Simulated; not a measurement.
# Mg3MnP3: competing structures

Level of theory: DFT PBE, scalar-relativistic, plane waves, PAW. All cells share a 420 eV cutoff and Γ-centred k meshes spaced at most about 0.3 Å⁻¹ (about 0.25 or finer for metals, 2π included). Spin is collinear in cells that carry moments; the others ran without spin or lost their moments.

The zero of energy is the elements' standard structures at the same level; no fitted shifts are applied. The references include black phosphorus.

All energies are static (0 K, no zero-point motion). Only the structures computed here compete, so a lower one can exist. The reference form of P is held partly by dispersion forces, which this level lacks. The magnetic state reached may not be the lowest.

Invented guesses were relaxed alike, and ends that match in structure, energy and magnetic state were merged. ΔE counts from the first row. Coordination counts P atoms around Mg and Mn (those within 1.25 times the shortest such distance or 1.15 times the sum of covalent radii; a plus sign parts nearer from farther groups; a slash parts the counts of unlike sites).

```json
{"#": "1", "reached from": "random cell", "type and space group": "Pm-3m (No. 221)", "atoms": "7", "Å³/atom": "19.6", "coordination": "Mg 4, Mn 6", "ΔE (meV/atom)": "0", "gap on mesh (eV)": "0.00", "moments": "parallel, 3.6 μB"}
{"#": "2", "reached from": "Mg3BN3 type (Pmmm)", "type and space group": "Pmmm (No. 47)", "atoms": "7", "Å³/atom": "20.4", "coordination": "Mg 5/4+2, Mn 2", "ΔE (meV/atom)": "21", "gap on mesh (eV)": "0.00", "moments": "parallel, 3.7 μB"}
{"#": "3", "reached from": "random cell", "type and space group": "P6/mmm (No. 191)", "atoms": "7", "Å³/atom": "18.1", "coordination": "Mg 6, Mn 2", "ΔE (meV/atom)": "190", "gap on mesh (eV)": "0.00", "moments": "parallel, 3.5 μB"}
{"#": "4", "reached from": "random cell", "type and space group": "Pm-3m (No. 221)", "atoms": "7", "Å³/atom": "18.6", "coordination": "Mg 4, Mn 6", "ΔE (meV/atom)": "254", "gap on mesh (eV)": "0.00", "moments": "none"}
```

The lowest: Space group Pm-3m (No. 221), cubic, a = 5.157 Å. Mg has 4 P at 2.58 Å; Mn is surrounded by 6 P at 2.58 Å; P has 2 Mn at 2.58 Å and 4 Mg at 2.58 Å. Its energy over the elements is −0.26 eV/atom. A negative formation energy is needed for stability but isn't enough: competing phases decide. An observed structure of this formula, if there is one, may be missing.

```cif
data_structure
_symmetry_space_group_name_H-M 'Pm-3m'
_symmetry_Int_Tables_number 221
_cell_length_a 5.1567
_cell_length_b 5.1567
_cell_length_c 5.1567
_cell_angle_alpha 90.000
_cell_angle_beta 90.000
_cell_angle_gamma 90.000
_cell_volume 137.13
loop_
_atom_site_label
_atom_site_type_symbol
_atom_site_symmetry_multiplicity
_atom_site_Wyckoff_symbol
_atom_site_fract_x
_atom_site_fract_y
_atom_site_fract_z
_atom_site_occupancy
Mg1 Mg 3 c 0.00000 0.50000 0.50000 1
Mn1 Mn 1 a 0.00000 0.00000 0.00000 1
P1 P 3 d 0.50000 0.00000 0.00000 1
```

The second: Space group Pmmm (No. 47), orthorhombic, a = 3.292 Å, b = 4.058 Å, c = 10.700 Å. Mg on a site of symmetry mmm has 4 P at 2.61 Å and 2 P at 3.04 Å; around Mg on a site of symmetry mm2 lie 5 P at 2.58–2.65 Å; around Mn lie 2 P at 2.31 Å; around P on a site of symmetry mmm lie 6 Mg at 2.58–2.61 Å; 1 more site not described. Counting P atoms around Mg and Mn, the first has Mg 4, Mn 6 and the second has Mg 5/4+2, Mn 2. Cells relaxed within their symmetry can be saddle points. Some structure types and database cells were kept out of the candidates from the start, so a known form may be missing.
